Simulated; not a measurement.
# Gradients around a point defect in ZnF2 with sulfur replacing F

Defect: sulfur replacing F, cell charge -1, 24 atoms; a supercell of ZnF2 (space group Pbcn) built from a Materials Project structure (computed, not necessarily an observed phase), with the ions relaxed around the defect (PBE).

```yaml
crystal:
  lattice:
    - [0.00000, 5.65624, 5.14289]
    - [4.68135, 0.00000, 5.14289]
    - [4.68135, 5.65624, 0.00000]
  atoms:
    - { symbol: Zn, position: [0.45655, 0.29589, 0.21593] }
    - { symbol: Zn, position: [0.97307, 0.78980, 0.70425] }
    - { symbol: Zn, position: [0.54319, 0.71037, 0.28354] }
    - { symbol: Zn, position: [0.05617, 0.21127, 0.79469] }
    - { symbol: Zn, position: [0.04913, 0.20945, 0.28077] }
    - { symbol: Zn, position: [0.54287, 0.69969, 0.79134] }
    - { symbol: Zn, position: [0.51003, 0.27813, 0.68715] }
    - { symbol: Zn, position: [0.96023, 0.79008, 0.20140] }
    - { symbol: S, position: [0.89861, 0.15178, 0.65641] }
    - { symbol: F, position: [0.47109, 0.60631, 0.12985] }
    - { symbol: F, position: [0.78317, 0.12514, 0.12046] }
    - { symbol: F, position: [0.30450, 0.61644, 0.59538] }
    - { symbol: F, position: [0.36920, 0.21917, 0.54188] }
    - { symbol: F, position: [0.86324, 0.70523, 0.04672] }
    - { symbol: F, position: [0.39693, 0.03925, 0.21954] }
    - { symbol: F, position: [0.88274, 0.55157, 0.73942] }
    - { symbol: F, position: [0.12082, 0.46676, 0.28433] }
    - { symbol: F, position: [0.58649, 0.94908, 0.79582] }
    - { symbol: F, position: [0.16033, 0.27155, 0.95593] }
    - { symbol: F, position: [0.65204, 0.75683, 0.46290] }
    - { symbol: F, position: [0.70901, 0.37358, 0.34983] }
    - { symbol: F, position: [0.21007, 0.86934, 0.89298] }
    - { symbol: F, position: [0.45815, 0.42965, 0.89978] }
    - { symbol: F, position: [0.04236, 0.88362, 0.34971] }
```

Atom numbers follow the list; atoms alike are taken as one site, whose name carries the number of the first.

The defect sits at fractional position (0.8986, 0.1518, 0.6564).

Computed with an electronic-structure code: DFT, r2SCAN, plane waves and PAW, scalar-relativistic, 500 eV cutoff, Γ-centred 3×3×3 k-points, Fermi–Dirac smearing 0.01 eV, cell charge -1.

C_Q = eQV_zz/h, which is 24.18 MHz for Q = 1 b and V_zz = 10²¹ V/m²; η = (V_xx − V_yy)/V_zz.

Moments used: Q(33S) = -69.40 mb; Q(67Zn) = 122.0 mb. A dash for C_Q marks nuclei without such a moment.

The last gradient column comes from a run on the pure host: its own cell of 12 atoms at the same lattice, r2SCAN, 6×5×5 k-points, ions relaxed with PBE. Small differences can come from the two k-meshes.

Problem. What gradients do the nuclei at and around the defect feel?

Solution. The run is not spin-polarised.

```tsv
site	atoms alike	distance (Å)	V_zz (10²¹ V/m²)	η	C_Q (MHz)	V_zz (η) in the pure host
S	1	0.00	-3.31	0.96	5.55	F -8.12 (0.60)
Zn2	1	2.20	-7.78	0.32	-23.0	-0.97 (0.08)
Zn4	1	2.21	-6.39	0.43	-18.9	-0.97 (0.08)
Zn5	1	2.23	-8.08	0.11	-23.8	-0.97 (0.08)
Zn7	1	2.54	2.12	0.50	6.25	-0.97 (0.08)
F23	1	2.81	-9.18	0.37	–	-8.12 (0.60)
F18	1	2.84	8.30	0.38	–	-8.12 (0.60)
F21	1	2.84	-6.84	0.34	–	-8.12 (0.60)
F17	1	2.90	-7.90	0.78	–	-8.12 (0.60)
F24	1	2.92	-6.75	0.62	–	-8.12 (0.60)
F11	1	2.94	-8.67	0.78	–	-8.12 (0.60)
F16	1	3.03	-8.04	0.21	–	-8.12 (0.60)
Zn3	1	4.24	-2.47	0.33	-7.28	-0.97 (0.08)
F10	1	4.35	-7.79	0.66	–	-8.12 (0.60)
```

The nearest sites are listed, then the nearest (where missing) and the farthest of each element: 14 of 24 sites, with |V_zz| up to 8.27 on the others.

Against the pure host, among the host's own atoms, the gradient tensor moves most on Zn2 at 2.20 Å, by 8.20 along its most changed direction (V_zz from -0.97 to -7.78, now along another axis); on F10, the farthest listed (4.35 Å), it moves by 1.11. On Zn2, Zn4, Zn7 and F18 the largest value lies along another axis than in the host, so the two V_zz can't be compared directly.

The impurity has 4 Zn at 2.20–2.54 Å. It stands 0.5 Å off the host's site.

The defect repeats with the cell of 24 atoms, so it feels its images. Zn3 lies about as near to a second image as to the first, so V_zz and η there (zeros too) aren't those beside a lone defect. A uniform background compensates the cell's charge. With these PAW files V_zz is typically within 2 to 3 % of all-electron values, but misses above 10 % occur on Zn. Where η is near 1 the sign of V_zz means little.

The run took 3.8 min of wall time (3.8 min of CPU time) and 1.3 GiB at its peak, on 1 thread of Arm Neoverse V1 (aarch64; 8 cores open to the job, memory cap 3.0 GiB, no GPU), a shared host with a load of 0.4 a core.
